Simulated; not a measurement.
CsH (zincblende), relaxed with r2SCAN in a PAW code. Space group F-43m (No. 216), cubic; conventional cell a = 6.990 Å, 42.70 Å³ an atom. Cs has 4 H at 3.03 Å; H has 4 Cs at 3.03 Å.

The axes x, y and z are those of this cell:
```
Cs H
1.0
     0.00000    3.49517    3.49517
     3.49517    0.00000    3.49517
     3.49517    3.49517    0.00000
Cs H
1 1
Direct
  0.00000 0.00000 0.00000
  0.25000 0.25000 0.25000
```

Unstrained: The PBE gap is indirect, 2.871 eV (W to X), below the direct gap of 2.909 eV at X. With r2SCAN the valence top lies at W and the conduction bottom at X, 3.144 eV higher; the smallest vertical gap, at X, is 3.180 eV. HSE06 gives an indirect gap of 3.781 eV, from W to X; the least direct gap is 3.813 eV at X. Meshes: PBE 6×6×6, r2SCAN 6×6×6, HSE06 4×4×4. Strains are changes of length per length, and xy shears are angles. After each strain the atoms were relaxed again with r2SCAN within the symmetry that the strain leaves, so tilts or polar shifts that break it weren't tested; points keep the names that they have in the unstrained zone. All values are calculated for a non-magnetic cell, which may be hypothetical.

Q: For epitaxial -3.0 % in the plane normal to [111], how far does the free direction move, and what happens to the gap?

A: The normal strain at zero normal stress is +3.10 %, 1.03 of the in-plane strain with the sign turned. PBE: the gap goes from 2.871 to 2.854 eV (-0.017 eV); the edges go from W → X to (1/4, -1/2, -0.260) → X. r2SCAN: the gap goes from 3.144 to 3.126 eV (-0.018 eV); the edges go from W → X to (1/4, -1/2, -0.260) → X. HSE06: the gap goes from 3.781 to 3.770 eV (-0.011 eV); the edges go from W → X to (1/4, -1/2, -0.260) → X.

Q: For epitaxial -0.5 % in the xy plane, how far does the free direction move, and what happens to the gap?

A: The normal strain at zero normal stress is +1.15 %, 2.29 of the in-plane strain with the sign turned. PBE: the gap goes from 2.871 to 2.856 eV (-0.015 eV); the edges go from W → X to (0.271, -1/2, -0.229) → X. r2SCAN: the gap goes from 3.144 to 3.134 eV (-0.010 eV); the edges go from W → X to (0.271, -1/2, -0.229) → X. HSE06: the gap goes from 3.781 to 3.766 eV (-0.015 eV); the edges go from W → X to (0.271, -1/2, -0.229) → X.

Q: One strain changed the r2SCAN stress by xx +0.44, yy +0.44, zz +0.44 GPa (compression positive) and the gap by -0.043 eV (PBE), -0.053 eV (r2SCAN), -0.033 eV (HSE06). Which kind of strain was it, and roughly how large?

A: Isotropic -2.0 % on every length. The pattern of the stress gives the kind; the size needs the stiffness, so it is an estimate.

Q: Apply uniaxial -0.5 % along [111], other directions held. How far does the gap move, against the unstrained cell?

A: PBE: the gap goes from 2.871 to 2.868 eV (-0.003 eV). r2SCAN: the gap goes from 3.144 to 3.140 eV (-0.004 eV). HSE06: the gap goes from 3.781 to 3.779 eV (-0.002 eV). The r2SCAN energy rises by 0.1 meV an atom.

Q: Apply xy shear, engineering strain (angle) -0.5 %. How far does the gap move, against the unstrained cell?

A: PBE: the gap goes from 2.871 to 2.871 eV (0.000 eV). r2SCAN: the gap goes from 3.144 to 3.144 eV (0.000 eV). HSE06: the gap goes from 3.781 to 3.781 eV (0.000 eV). The r2SCAN energy rises by 0.0 meV an atom.

The runs are scalar-relativistic, without spin-orbit coupling.

Where an edge lies off the special points, it is a point of the mesh or the k point where a search put PBE's edge or least direct gap, reused for the other functionals, whose own edges may lie a little apart.

Coordinates of k points refer to the reciprocal vectors of the primitive cell of the runs.

The meshes of the hybrids are coarse, so their gaps aren't converged to the digits shown.

Wall time of the runs with 2 atoms in the input: PBE single point (6 runs), 0.98 to 2.6 s each; r2SCAN single point (6 runs), 2.3 to 5.9 s each; HSE06 single point (6 runs), 28 to 42 s each. They ran on 2 threads of Intel Xeon Platinum 8375C (Ice Lake). Launch command: `dft run input.yaml --threads 2 --pin off --max-ram 2211MiB --backend cpu --events-out ev --progress --plain --runs-dir out`. The times give a sense of scale, and aren't a controlled comparison. The hosts were shared, so the times are rough. The program was a development build.
